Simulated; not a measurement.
Li₂Se built on the antifluorite prototype, relaxed with r2SCAN, was run in a plane-wave code under altered settings. All numbers are computed, without spin polarisation but where a row says otherwise.

```
Se Li
1.0
     0.00000    2.99352    2.99352
     2.99352    0.00000    2.99352
     2.99352    2.99352    0.00000
Se Li
1 2
Direct
  0.00000 0.00000 0.00000
  0.25000 0.25000 0.25000
  0.75000 0.75000 0.75000
```

The base run's other keys:
```yaml
kpoints:
  mp_grid: { grid: [4, 4, 4] }
hamiltonian:
  xc: hse06
scf:
  occupations: { method: fixed }
  n_extra_bands: 4
```

It takes 11 iterations with 1067 plane waves at 420 eV and 8 k points, and leaves a mean stress of -0.25 GPa. The gap over this mesh is 3.817 eV. It ran on 4 threads of Arm Neoverse N1, with other jobs on the host.

Outcomes, with energy and stress as changes against the base:
```csv
setting,outcome,ΔF (meV/atom),Δ mean stress (GPa),gap on the mesh (eV),iterations,wall time
"PBE hybrid, exx coeff 0.1, omega 0.5 1/Å",converged,–,+0.5,3.130,9,8.1 s
"PBE hybrid, exx coeff 0.5, omega 0.3 1/Å",converged,–,-0.5,4.320,16,9.3 s
"PBE hybrid, exx coeff 0.2, omega 0.5 1/Å",converged,–,+0.3,3.293,10,8.3 s
"PBE hybrid, exx coeff 0.05, omega 0.2078 1/Å",converged,–,+0.5,3.135,9,7.9 s
"PBE hybrid, exx coeff 1.5, omega 0.3 1/Å",refused,–,–,–,–,0.04 s
basis.ecutwfc: 750,converged,-0.5,0.0,3.817,10,18 s
```
A dash marks a value that wasn't obtained or can't be compared. Stress is positive in compression. The base took 8.1 s.

- PBE hybrid, exx coeff 0.1, omega 0.5 1/Å. That is 10 % exact exchange, screened with ω = 0.5 1/Å, against HSE06's 25 % screened at 0.208 1/Å. The mean stress moves by +0.5 GPa and the gap on the mesh by -0.687 eV (to 3.130). Totals of different functionals aren't comparable.
- PBE hybrid, exx coeff 0.5, omega 0.3 1/Å. That is 50 % exact exchange, screened with ω = 0.3 1/Å, against HSE06's 25 % screened at 0.208 1/Å. The mean stress moves by -0.5 GPa and the gap on the mesh by +0.502 eV (to 4.320). Totals of different functionals aren't comparable.
- PBE hybrid, exx coeff 0.2, omega 0.5 1/Å. That is 20 % exact exchange, screened with ω = 0.5 1/Å, against HSE06's 25 % screened at 0.208 1/Å. The mean stress moves by +0.3 GPa and the gap on the mesh by -0.525 eV (to 3.293). Totals of different functionals aren't comparable.
- PBE hybrid, exx coeff 0.05, omega 0.2078 1/Å. That is 5 % exact exchange, screened with ω = 0.2078 1/Å, against HSE06's 25 % screened at 0.208 1/Å. The mean stress moves by +0.5 GPa and the gap on the mesh by -0.682 eV (to 3.135). Totals of different functionals aren't comparable.
- PBE hybrid, exx coeff 1.5, omega 0.3 1/Å. It is rejected at once. Error: invalid value for `hamiltonian.xc.exx.coeff`: must be finite and in (0, 1]; got 1.5

Within 1 meV an atom, 0.1 GPa and 0.005 eV of the base stay: basis.ecutwfc: 750.

Spin-orbit coupling is left out.

The stress of a hybrid is loosely converged in these runs.

The meshes of the hybrids are coarse, so their gaps aren't converged to the digits shown.
